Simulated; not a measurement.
All numbers below come from DFT PBE, scalar-relativistic, plane waves, PAW. All cells share a 420 eV cutoff and Γ-centred k meshes spaced at most about 0.3 Å⁻¹ (2π included). No spin polarisation in the final relaxations.

All energies are static (0 K, no zero-point motion). All come from trial cells, and lower structures may exist.

Question: These unrelaxed guesses for MgF2 are each relaxed within their symmetry. Order them by the energy at which they end, lowest first.
1.

```
Mg F
1.0
     0.00000    4.26757    4.26757
     4.26757    0.00000    4.26757
     4.26757    4.26757    0.00000
Mg F
2 4
Direct
  0.25000 0.25000 0.25000
  0.00000 0.00000 0.00000
  0.12500 0.12500 0.12500
  0.12500 0.12500 0.62500
  0.12500 0.62500 0.12500
  0.62500 0.12500 0.12500
```

2.

```
Mg F
1.0
     4.32016    0.00000    0.00000
    -2.16008    3.74137    0.00000
     0.00000    0.00000    2.64302
Mg F
1 2
Direct
  0.66667 0.33333 0.50000
  0.00000 0.00000 0.50000
  0.33333 0.66667 0.00000
```

Answer: 1 (ends in Fd-3m, beta-cristobalite type, 0 meV/atom), 2 (ends in P-6m2, 0.30 eV/atom).

Cells relaxed within their symmetry can be saddle points. The part of the Crystallography Open Database at hand lists MgF2 in space groups No. 136, 205; no cell shown has one of them. Some structure types and database cells were kept out of the candidates from the start, so a known form may be missing.

Timing: of two of the runs behind this (PBE cell relaxation; inputs of 3 to 6 atoms), the shorter took 11 s of wall time and the longer 24 s, on one thread of Intel Xeon Platinum 8375C (Ice Lake). Launch command: `dft run input.yaml --threads 1 --pin off --max-ram 2048MiB --backend cpu --events-out ev --progress --plain --runs-dir out`. The hosts were shared, so the times are rough. The program was a development build.
